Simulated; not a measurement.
Computed with DFT PBE, scalar-relativistic, plane waves, PAW. All cells share a 420 eV cutoff and Γ-centred k meshes spaced at most about 0.3 Å⁻¹ (about 0.25 or finer for metals, 2π included). No spin polarisation in the final relaxations.

These are static total energies at zero pressure.

Two forms of SnGe₅Te₆ were relaxed alike.

A.

```yaml
crystal:
  lattice:
    - [4.29254, 0.00000, 0.00000]
    - [-2.14627, 3.71745, 0.00000]
    - [0.00000, 0.00000, 21.10204]
  atoms:
    - { symbol: Sn, position: [0.00000, 0.00000, 0.50000] }
    - { symbol: Ge, position: [0.33333, 0.66667, 0.83709] }
    - { symbol: Ge, position: [0.66667, 0.33333, 0.67437] }
    - { symbol: Ge, position: [0.33333, 0.66667, 0.32563] }
    - { symbol: Ge, position: [0.66667, 0.33333, 0.16291] }
    - { symbol: Ge, position: [0.00000, 0.00000, 0.00000] }
    - { symbol: Te, position: [0.00000, 0.00000, 0.75563] }
    - { symbol: Te, position: [0.33333, 0.66667, 0.59352] }
    - { symbol: Te, position: [0.66667, 0.33333, 0.40648] }
    - { symbol: Te, position: [0.00000, 0.00000, 0.24437] }
    - { symbol: Te, position: [0.33333, 0.66667, 0.08151] }
    - { symbol: Te, position: [0.66667, 0.33333, 0.91849] }
```

B.

```yaml
crystal:
  lattice:
    - [4.30513, 0.00000, 0.00000]
    - [0.00000, 4.30513, 0.00000]
    - [0.00000, 0.00000, 18.24031]
  atoms:
    - { symbol: Sn, position: [0.50000, 0.50000, 0.50000] }
    - { symbol: Ge, position: [0.00000, 0.00000, 0.00000] }
    - { symbol: Ge, position: [0.50000, 0.50000, 0.16478] }
    - { symbol: Ge, position: [0.00000, 0.00000, 0.32912] }
    - { symbol: Ge, position: [0.00000, 0.00000, 0.67088] }
    - { symbol: Ge, position: [0.50000, 0.50000, 0.83522] }
    - { symbol: Te, position: [0.00000, 0.00000, 0.16570] }
    - { symbol: Te, position: [0.50000, 0.50000, 0.32698] }
    - { symbol: Te, position: [0.00000, 0.00000, 0.50000] }
    - { symbol: Te, position: [0.50000, 0.50000, 0.67302] }
    - { symbol: Te, position: [0.00000, 0.00000, 0.83430] }
    - { symbol: Te, position: [0.50000, 0.50000, 0.00000] }
```

Task: Which arrangement of the elements on these sites is preferred, and by what margin?

Result: A is lower, by 11 meV/atom. The two share one framework of sites and differ in which element sits where. A has Sn and Ge ordered on rock salt sites, space group P-3m1 (No. 164), 28.1 Å³/atom and a gap of 0.24 eV on its mesh; B has Sn and Ge ordered on rock salt sites, space group P4/mmm (No. 123), 28.2 Å³/atom and no gap. Counting Ge or Te atoms around Sn (for each partner element, those within 1.25 times its shortest distance or 1.15 times the sum of covalent radii, where it is the nearest in units of that sum or under 1.3), A and B both have Sn 6. In A, Sn has 6 Te at 3.17 Å; Ge on a site of symmetry 3m is surrounded by 6 Te at 3.02 Å; around Te on its first site lie 6 Ge at 3.01–3.02 Å; 4 more sites not described. In B, Sn has 6 Te at 3.04–3.16 Å; Ge on a site of symmetry 4/mmm has 6 Te at 3.02–3.04 Å; Te on a site of symmetry 4mm has 6 Ge at 2.98–3.04 Å; 5 more sites not described. Both come from invented guesses.

These runs have no spin–orbit coupling, which can matter for Te. Kohn–Sham gaps at this level usually fall short of measured ones. The missing spin–orbit coupling can work the other way here. The zero gap of P4/mmm may come from the functional, which often closes small gaps. Cells relaxed within their symmetry can be saddle points.

Of two of the runs behind this (PBE cell relaxation; inputs of 12 atoms), the shorter took 9.6 min of wall time and the longer 13 min, on one thread of Intel Xeon at 2.5 GHz (Skylake/Cascade Lake). Launch command: `dft run input.yaml --threads 1 --pin off --max-ram 2560MiB --backend cpu --events-out ev --progress --plain --runs-dir out`. The hosts were shared with other jobs. The program was a development build.
